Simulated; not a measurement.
Relaxed sheet of InBi (a trial structure of the honeycomb type):

```
In Bi
1.0
     4.77053    0.00000    0.00000
    -2.38527    4.13140    0.00000
     0.00000    0.00000   28.00000
In Bi
1 1
Direct
  0.33333 0.66667 0.51553
  0.66667 0.33333 0.48447
```

These are results of an electronic-structure code, DFT PBE+D3(BJ), scalar-relativistic, plane waves, PAW, not measurements. Cutoff 420 eV; k points 9×9×1 on the computed 2-atom cell (Γ-centred); Gaussian smearing, width 0.01 eV; no spin polarisation. The sheet is isolated along c (Coulomb cut-off).

Atoms relax at each strain; stress is positive in compression. Unstrained: gap 0.21 eV, thickness 0.870 Å.

Problem. How does it respond to strain along x (y held) of -2, +2, +5 %?

Solution.
```csv
strain (%),ΔE (meV/cell),σxx (N/m),σyy (N/m),gap,thickness (Å)
-2,6.2,0.51,0.22,0.19 eV,0.897
+2,5.7,-0.46,-0.20,0.10 eV,0.845
+5,33.1,-1.02,-0.50,0.09 eV,0.806
```

Spin-orbit coupling is left out, which matters for the bands of heavy elements. An odd mesh misses points on the zone edge, so a gap read on it can be too wide. Gaps are read on the k points sampled, so a band crossing between them can be missed.

Wall time of the runs with 2 atoms in the input, where recorded: PBE+D3(BJ) cell relaxation, 63 s; PBE+D3(BJ) relaxation (3 runs), 2.1 to 2.4 min each. They ran on one thread (processor not recorded). Each time covers all that its run computed. The program was a development build.
